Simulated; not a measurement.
**EuPd2: two electronic states of one cell**

An SCF can end in more than one state. Here EuPd2, a structure type of another compound, with these elements put in, is run from each state found earlier: which lies lowest, and what else changes?

All numbers below are computed with an electronic-structure code (DFT, PBE, plane waves, PAW).

### 1 The cell

It takes space group I4/mmm (No. 139, tetragonal). The conventional cell has a = 3.574 Å, b = 3.574 Å, c = 8.946 Å, α = 90.00°, β = 90.00°, γ = 90.00°. Around Eu (site symmetry 4/mmm) lie 10 Pd at 2.92 to 2.97 Å. Around Pd (site symmetry 4mm) lie 5 Pd at 2.87 to 3.11 Å and 5 Eu at 2.92 to 2.97 Å.

Symmetry-reduced, conventional setting; the input below types the cell that was run:

```cif
data_structure
_symmetry_space_group_name_H-M 'I4/mmm'
_symmetry_Int_Tables_number 139
_cell_length_a 3.5745
_cell_length_b 3.5745
_cell_length_c 8.9459
_cell_angle_alpha 90.000
_cell_angle_beta 90.000
_cell_angle_gamma 90.000
_cell_volume 114.30
loop_
_atom_site_label
_atom_site_type_symbol
_atom_site_symmetry_multiplicity
_atom_site_Wyckoff_symbol
_atom_site_fract_x
_atom_site_fract_y
_atom_site_fract_z
_atom_site_occupancy
Eu1 Eu 2 a 0.00000 0.00000 0.00000 1
Pd1 Pd 4 e 0.50000 0.50000 0.82600 1
```

The states: A, Eu1 up, Eu2 down (collinear spin); B, Eu1 up, Eu2 up (collinear spin). Each run reads its own saved solution as saved_state.

### 2 State A: the run

input.yaml

```yaml
crystal:
  lattice:
    - [0.0, 3.57445152, 0.0]
    - [3.57445152, 0.0, 0.0]
    - [3.57445152, 3.57445152, -8.94591596]
  atoms:
    - { symbol: Eu, position: [0.0, 0.0, 0.0], spin: 7.0 }
    - { symbol: Eu, position: [0.0, 0.0, 0.5], spin: -7.0 }
    - { symbol: Pd, position: [0.326, 0.326, 0.174], spin: 1.0 }
    - { symbol: Pd, position: [0.326, 0.326, 0.674], spin: -1.0 }
    - { symbol: Pd, position: [0.674, 0.674, 0.326], spin: 1.0 }
    - { symbol: Pd, position: [0.674, 0.674, 0.826], spin: -1.0 }
  symmetry: { detect: false, time_reversal: true }
kpoints:
  mp_grid: { grid: [6, 6, 3], shift: [0, 0, 0] }
magnetization:
  spin_polarized: true
scf:
  occupations: { method: fermi_dirac }
  lower_state_search: "off"
  max_iter: 200
hamiltonian:
  pseudopotentials: { kind: paw }
  xc: pbe
basis:
  ecutwfc: 420
  fft_grid_basis: typed
output:
  forces: true
  stress: true
  eigenvalues: true
  bader: true
  populations: true
  elf: true
  write_potential: true
  volumetric_format: npy
  dos:
    e_range: [-12, 8]
    de: 0.05
    projected: { site_lists: { Eu: [Eu], Pd: [Pd] } }
checkpoint:
  read: saved_state
```

On the command line:

```
> dft run input.yaml --threads 1 --pin off --max-ram 2560MiB --backend cpu --events-out ev --progress --plain --runs-dir out
```

### 4 Run from state B

input.yaml

```yaml
crystal:
  lattice:
    - [0.0, 3.57445152, 0.0]
    - [3.57445152, 0.0, 0.0]
    - [3.57445152, 3.57445152, -8.94591596]
  atoms:
    - { symbol: Eu, position: [0.0, 0.0, 0.0] }
    - { symbol: Eu, position: [0.0, 0.0, 0.5] }
    - { symbol: Pd, position: [0.326, 0.326, 0.174] }
    - { symbol: Pd, position: [0.326, 0.326, 0.674] }
    - { symbol: Pd, position: [0.674, 0.674, 0.326] }
    - { symbol: Pd, position: [0.674, 0.674, 0.826] }
  symmetry: { detect: false, time_reversal: true }
kpoints:
  mp_grid: { grid: [6, 6, 3], shift: [0, 0, 0] }
  band_path:
    path:
      - [0.0, 0.0, 0.0]
      - [0.5, 0.5, 1.0]
      - [0.5, 0.5, 0.5]
      - [0.0, 0.5, 0.0]
      - [0.0, 0.0, 0.0]
      - [0.0, 0.0, -1.0]
      - [0.0, 0.42017495, -0.57982505]
      - [0.0, 0.57982505, 0.57982505]
      - [0.0, 0.0, 0.0]
      - [0.5, 0.5, 1.0]
      - [0.42017495, 0.57982505, 1.0]
    npoints: 7
magnetization:
  spin_polarized: true
scf:
  occupations: { method: fermi_dirac }
  lower_state_search: "off"
  max_iter: 200
hamiltonian:
  pseudopotentials: { kind: paw }
  xc: pbe
basis:
  ecutwfc: 420
  fft_grid_basis: typed
output:
  forces: true
  stress: true
  eigenvalues: true
  bader: true
  populations: true
  elf: true
  write_potential: true
  volumetric_format: npy
  dos:
    e_range: [-12, 8]
    de: 0.05
    projected: { site_lists: { Eu: [Eu], Pd: [Pd] } }
checkpoint:
  read: saved_state
```

(Steps that only read results are left out.)

**Question.** What will these runs give? Wanted: for each run, free energy; largest site moment; size of the net moment; gap; pressure; largest force.

**Answer**, as computed:

```tsv
state	free energy (meV/atom)	largest site moment (μB)	size of the net moment (μB/cell)	gap (eV)	pressure (GPa)	largest force (eV/Å)	SCF cycles
A	3.2	6.51	0.00	metal	7.1	0.01	16
B	0.0	6.54	13.66	metal	7.1	0.00	10
```

What this shows: State B lies lowest, 3.2 meV per atom under state A. Every run converged, so convergence alone does not show that a state is the lowest.

Limits of this run: an open f shell without a U or exact exchange, whose levels then sit too near the Fermi level; the k mesh is coarse for a cell without a gap.

Of two timed runs behind this (inputs of 6 atoms), the shorter took 3.7 min of wall time and the longer 4.2 min, on one thread of Arm Neoverse V1. The hosts were shared, and the program was a development build.
